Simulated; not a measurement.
## Polymorphs of Sc2TaO2

All numbers below come from an electronic-structure code, DFT PBE, scalar-relativistic, plane waves, PAW. Settings: cutoff 420 eV, Γ-centred meshes spaced at most about 0.3 Å⁻¹, and about 0.25 Å⁻¹ or finer for metals (2π included), Gaussian smearing. Spin is collinear in cells that carry moments; the others ran without spin or lost their moments.

Formation energies are uncorrected and refer to the elements' standard structures at the same level (O₂ as a molecule).

These are static total energies at zero pressure. Only the structures computed here compete, so a lower one can exist. Spin–orbit coupling, which can matter for Ta, is left out. In I4/mmm at 17.3 Å³/atom, P-3m1, P6/mmm an odd number of electrons in the primitive cell allows no gap without spin; a larger cell or a magnetic state could open one. A magnetic state wasn't ruled out in cells without spin, among them I4/mmm at 17.3 Å³/atom, P-3m1, P6/mmm. The magnetic state reached may not be the lowest.

Invented guesses were relaxed alike, and ends that match in structure, energy and magnetic state were merged. ΔE counts from the first row. Coordination counts O atoms around Sc and Ta (those within 1.25 times the shortest such distance or 1.15 times the sum of covalent radii, 1.27 where that leaves under three; the shortest distance is added where it exceeds 1.18 times the sum of covalent radii). The ends were matched against large subsets of the Crystallography Open Database and the Materials Project, so a missing match doesn't prove that a structure is unreported.

| # | reached from | type and space group | atoms | Å³/atom | coordination | ΔE (meV/atom) | gap on mesh (eV) | moments | in databases |
| --- | --- | --- | --- | --- | --- | --- | --- | --- | --- |
| 1 | ErGe2Ru2 type (I4/mmm) | I4/mmm (No. 139) | 5 | 16.9 | Sc 4, Ta 8 from 3.9 Å | 0 | 0.00 | parallel, 0.4 μB | no match |
| 2 | PrSi2Rh2 type (I4/mmm) | I4/mmm (No. 139) | 5 | 17.3 | Sc 4, Ta 2 | 84 | 0.00 | none | no match |
| 3 | CaMg2As2 type (P-3m1) | P-3m1 (No. 164) | 5 | 13.8 | Sc 3, Ta 6 | 104 | 0.00 | none | no match |
| 4 | random cell | P6/mmm (No. 191) | 5 | 14.2 | Sc 2, Ta 6 | 606 | 0.00 | none | no match |

The lowest: Space group I4/mmm (No. 139), tetragonal, a = 3.473 Å, c = 14.025 Å. Sc is surrounded by 4 O at 2.04 Å, 4 Sc at 3.26 Å, 4 Ta at 3.46 Å and 4 Sc at 3.47 Å; Ta is surrounded by 8 Sc at 3.46 Å, 4 Ta at 3.47 Å and 8 O at 3.91 Å; O is surrounded by 4 Sc at 2.04 Å, 4 O at 2.46 Å, 4 O at 3.47 Å and 4 Ta at 3.91 Å. Its energy over the elements is −1.66 eV/atom. A negative formation energy is needed for stability but isn't enough: competing phases decide. An observed structure of this formula, if there is one, may be missing.

```
Sc Ta O
1.0
    -1.73670    1.73670    7.01253
     1.73670   -1.73670    7.01253
     1.73670    1.73670   -7.01253
Sc Ta O
2 1 2
Direct
  0.32637 0.32637 0.00000
  0.67363 0.67363 0.00000
  0.00000 0.00000 0.00000
  0.25000 0.75000 0.50000
  0.75000 0.25000 0.50000
```

The second: Space group I4/mmm (No. 139), tetragonal, a = 4.190 Å, c = 9.840 Å. Sc has 4 O at 2.14 Å, 4 Sc at 2.96 Å and 4 Ta at 3.23 Å; around Ta lie 2 O at 2.05 Å and 8 Sc at 3.23 Å; O is surrounded by 1 Ta at 2.05 Å and 4 Sc at 2.14 Å. Counting O atoms around Sc and Ta, the first has Sc 4, Ta 8 from 3.9 Å and the second has Sc 4, Ta 2. Cells relaxed within their symmetry can be saddle points. Some types were kept out of the candidates beforehand, so the set may lack a known form.
